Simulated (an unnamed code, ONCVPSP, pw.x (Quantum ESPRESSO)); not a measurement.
**copper: does the ONCV potential hold in the solid?**

Cu, optimised norm-conserving Vanderbilt (ONCV), made with ONCVPSP 4.0.1.1 (patched build) (PBE, scalar-relativistic). Core [Ne], reference 3s2 3p6 3d9 (charge +2). Waves: 3s: rc 0.95 bohr, ncon 3, nbas 7, qcut 11.4 1/bohr, 2 projectors, debl 3.2 Ha; 3p: rc 0.85 bohr, ncon 4, nbas 8, qcut 12.7 1/bohr, 1 projector; 3d: rc 1.50 bohr, ncon 4, nbas 8, qcut 11.2 1/bohr, 2 projectors, debl 3.4 Ha. Local part: polynomial inside 0.70 bohr (lpopt 5, dvloc0 1 Ha). Core correction: Teter function, fcfact 5, rcfact 1.6.

In the s channel the program set the typed energies aside and used -5.155, 0.250 Ha.

Crystal test: fcc Cu in pw.x 7.5, no spin, 15³ k-points, Fermi–Dirac smearing 0.01 Ry, cutoffs 170/680 Ry. The reference is all-electron LAPW (unnamed code) with the same functional, mesh and smearing; V0 and B0 come from Birch–Murnaghan fits to the pressures at five volumes. Errors are pseudo minus all-electron; Δ is the rms difference of the E(V) curves that follow from these fits, minima aligned, over ±6 % about the mean V0. Mesh and smearing are coarse, so the numbers serve the comparison and aren't converged zero-temperature values; the lattice is a test structure that the element need not adopt.

| V (Å³/atom) | P all-electron (GPa) | P pseudo (GPa) |
| --- | --- | --- |
| 11.403 | 7.47 | 6.38 |
| 11.703 | 3.14 | 2.06 |
| 12.003 | -0.58 | -1.58 |
| 12.303 | -3.78 | -4.71 |
| 12.603 | -6.53 | -7.39 |

All-electron: a0 = 3.629 Å (V0 = 11.95 Å³/atom), B0 = 140.8 GPa.

Pseudopotential: mean pressure error (GPa): -0.99; a0 (Å): 3.621; a0 error (%): -0.24; B0 error (%): +2.1; Δ (meV/atom): 2.6.

At the middle volume, how do free energy and pressure move when the wave cutoff is lowered (ecutrho kept at four times it)?

```csv
cutoff (Ry),shift of F (meV/atom),shift of P (GPa)
76,+5600.6,-452.58
102,+174.5,-19.79
136,+18.4,-1.07
```

The run at the middle volume (120 k-points, 16 iterations) took about 94 s on one core of a shared host (Intel(R) Xeon(R) 6975P-C, 192 threads, 378 GiB, load 49).
